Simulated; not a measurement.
Method: DFT PBE, scalar-relativistic, plane waves, PAW. The screen uses 420 eV, coarse Γ-centred meshes (up to 0.6 Å⁻¹ on the start cell), Gaussian smearing of 0.2 eV, tolerances of 0.08 eV/Å and 0.8 GPa and 16 steps at most, with the symmetry of each start kept. No spin polarisation. Energies are free energies per atom, good to about 0.1 eV/atom between metallic cells, end volumes are rough, and groups of ends are read at 0.1 Å.

Two trial cells of SiP5, not yet relaxed:

A.

```yaml
crystal:
  lattice:
    - [4.34993, 0.00000, 0.00000]
    - [-2.17496, 3.76715, 0.00000]
    - [0.00000, 0.00000, 6.74041]
  atoms:
    - { symbol: Si, position: [0.00000, 0.00000, 0.50000] }
    - { symbol: P, position: [0.47603, 0.00000, 0.50000] }
    - { symbol: P, position: [0.00000, 0.47603, 0.50000] }
    - { symbol: P, position: [0.52397, 0.52397, 0.50000] }
    - { symbol: P, position: [0.00000, 0.00000, 0.14669] }
    - { symbol: P, position: [0.00000, 0.00000, 0.85331] }
```

B.

```yaml
crystal:
  lattice:
    - [3.50000, 0.00000, 0.00000]
    - [-1.75000, 3.03109, 0.00000]
    - [0.00000, 0.00000, 10.35000]
  atoms:
    - { symbol: Si, position: [0.00000, 0.00000, 0.22700] }
    - { symbol: P, position: [0.33333, 0.66667, 0.44000] }
    - { symbol: P, position: [0.66667, 0.33333, 0.56000] }
    - { symbol: P, position: [0.66667, 0.33333, 0.10600] }
    - { symbol: P, position: [0.00000, 0.00000, 0.77300] }
    - { symbol: P, position: [0.33333, 0.66667, 0.89400] }
```

Task: Compare their energies before and after the relaxation.

Result: As given, B is lower by 1.35 eV/atom. Relaxed, B is lower by 0.76 eV/atom, so the order holds. A goes from P-62m at 18.4 Å³/atom to P-62m at 25.2 Å³/atom and gains 0.67 eV/atom. B goes from P3m1 at 18.3 Å³/atom to P3m1 at 16.4 Å³/atom and gains 0.08 eV/atom. The closest pair in A goes from P–P at 1.98 Å to P–P at 1.95 Å. The closest pair in B goes from P–P at 2.37 Å to Si–P at 2.29 Å. At the end: counting P atoms around Si (those within 1.25 times the shortest such distance or 1.15 times the sum of covalent radii; a plus sign parts nearer from farther groups), A has Si 8 and B has Si 3+3. A holds P–P pairs (shortest 1.95 Å); B holds P–P nets (shortest 2.31 Å).

Weakly bound directions are ill-defined at this level, which has no dispersion term (P3m1), and this can change margins and order among such cells.

Timing: of two of the runs behind this (PBE cell relaxation; inputs of 6 atoms), the shorter needed 31 s of wall time and the longer 32 s, on one thread of Intel Xeon at 2.5 GHz (Skylake/Cascade Lake). Launch command: `dft run input.yaml --threads 1 --pin off --max-ram 2560MiB --backend cpu --events-out ev --progress --plain --runs-dir out`. The hosts were shared with other jobs. The program was a development build.
